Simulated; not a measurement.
Computed with DFT PBE, scalar-relativistic, plane waves, PAW. Settings of the last relaxation (14-atom cell): 420 eV, 6×6×6 k points, Gaussian smearing of 0.10 eV, no spin polarisation.

The zero of energy is the elements' standard structures at the same level (O₂ as a molecule); no fitted shifts are applied.

Question: Propose a candidate for a cubic metal with formula Ga3O4, with a formation energy near −1.58 eV/atom and a density near 5.68 g/cm³, in a cell of 14 atoms.

Answer: Ga3O4, space group Fd-3m (No. 227). Ga on a site of symmetry -43m has 4 O at 2.05 Å; Ga on a site of symmetry -3m is surrounded by 6 O at 2.05 Å; around O lie 4 Ga at 2.05 Å.

```yaml
crystal:
  lattice:
    - [0.00000, 4.30615, 4.30615]
    - [4.30615, 0.00000, 4.30615]
    - [4.30615, 4.30615, 0.00000]
  atoms:
    - { symbol: Ga, position: [0.75000, 0.75000, 0.75000] }
    - { symbol: Ga, position: [0.50000, 0.50000, 0.50000] }
    - { symbol: Ga, position: [0.12500, 0.62500, 0.12500] }
    - { symbol: Ga, position: [0.12500, 0.12500, 0.62500] }
    - { symbol: Ga, position: [0.12500, 0.12500, 0.12500] }
    - { symbol: Ga, position: [0.62500, 0.12500, 0.12500] }
    - { symbol: O, position: [0.88752, 0.88752, 0.88752] }
    - { symbol: O, position: [0.36248, 0.36248, 0.36248] }
    - { symbol: O, position: [0.36248, 0.91255, 0.36248] }
    - { symbol: O, position: [0.91255, 0.36248, 0.36248] }
    - { symbol: O, position: [0.88752, 0.33745, 0.88752] }
    - { symbol: O, position: [0.33745, 0.88752, 0.88752] }
    - { symbol: O, position: [0.88752, 0.88752, 0.33745] }
    - { symbol: O, position: [0.36248, 0.36248, 0.91255] }
```

The volume per atom is 11.41 Å³. The density is 5.68 g/cm³. The formation energy is −1.58 eV/atom and the gap on the 6×6×6 mesh of the 14-atom cell is 0 eV (a metal).

It was reached by relaxing an invented guess, and it needn't be the stable form of this composition. Other answers may fit too; this one was computed.

A later test with randomly moved atoms came back to the same energy, though modes that don't fit the test's cell weren't probed.

Wall time of the runs with 14 atoms in the input, where recorded: PBE single point (2 runs), 14 to 15 s each; PBE cell relaxation (2 runs), 4 to 27 s each. They ran on one thread of Intel Xeon 6975P-C (Granite Rapids). Launch command: `dft run input.yaml --threads 1 --pin off --max-ram 2560MiB --backend cpu --events-out ev --progress --plain --runs-dir out`. Each time covers all that its run computed. The hosts were shared, and the program was a development build.
